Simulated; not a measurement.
**Zn$_{4}$SeO$_{3}$ (P6_3mc) at 2 levels of theory**

One geometry, relaxed with PBE; plane waves with PAW potentials, scalar-relativistic. No spin polarisation. Gaps are the least over mesh and band path; pressure is positive in compression.

```yaml
crystal:
  lattice:
    - [6.93615, 0.00000, 0.00000]
    - [-3.46808, 6.00689, 0.00000]
    - [0.00000, 0.00000, 5.60618]
  atoms:
    - { symbol: Zn, position: [0.33333, 0.66667, 0.44891] }
    - { symbol: Zn, position: [0.29455, 0.14728, 0.35897] }
    - { symbol: Zn, position: [0.85272, 0.70545, 0.35897] }
    - { symbol: Zn, position: [0.85272, 0.14728, 0.35897] }
    - { symbol: Zn, position: [0.66667, 0.33333, 0.94891] }
    - { symbol: Zn, position: [0.14728, 0.29455, 0.85897] }
    - { symbol: Zn, position: [0.70545, 0.85272, 0.85897] }
    - { symbol: Zn, position: [0.14728, 0.85272, 0.85897] }
    - { symbol: Se, position: [0.66667, 0.33333, 0.51056] }
    - { symbol: Se, position: [0.33333, 0.66667, 0.01056] }
    - { symbol: O, position: [0.16017, 0.32033, 0.50287] }
    - { symbol: O, position: [0.16017, 0.83983, 0.50287] }
    - { symbol: O, position: [0.67967, 0.83983, 0.50287] }
    - { symbol: O, position: [0.32033, 0.16017, 0.00287] }
    - { symbol: O, position: [0.83983, 0.67967, 0.00287] }
    - { symbol: O, position: [0.83983, 0.16017, 0.00287] }
```

| level | cutoff (eV) | k mesh | gap (eV) | pressure (GPa) |
| --- | --- | --- | --- | --- |
| PBE | 420 | 6×6×6 | 0.59 | 0.0 |

Problem. What comes out on the same cell with r2SCAN?

Solution.
```json
{"level": "r2SCAN", "cutoff (eV)": "500", "k mesh": "6×6×6", "gap (eV)": "1.07", "pressure (GPa)": "-4.5"}
```

It was reached by relaxing an invented guess, and it needn't be the stable form of this composition.

Wall times with 16 atoms in the input, where recorded: PBE cell relaxation (2 runs), 61 s to 3.8 min each; PBE single point, 11 min; r2SCAN single point, 18 min. They ran on one thread of Intel Xeon at 2.5 GHz (Skylake/Cascade Lake). Launch command: `dft run input.yaml --threads 1 --pin off --max-ram 2560MiB --backend cpu --events-out ev --progress --plain --runs-dir out`. Each time covers all that its run computed. The hosts were shared, and the program was a development build.
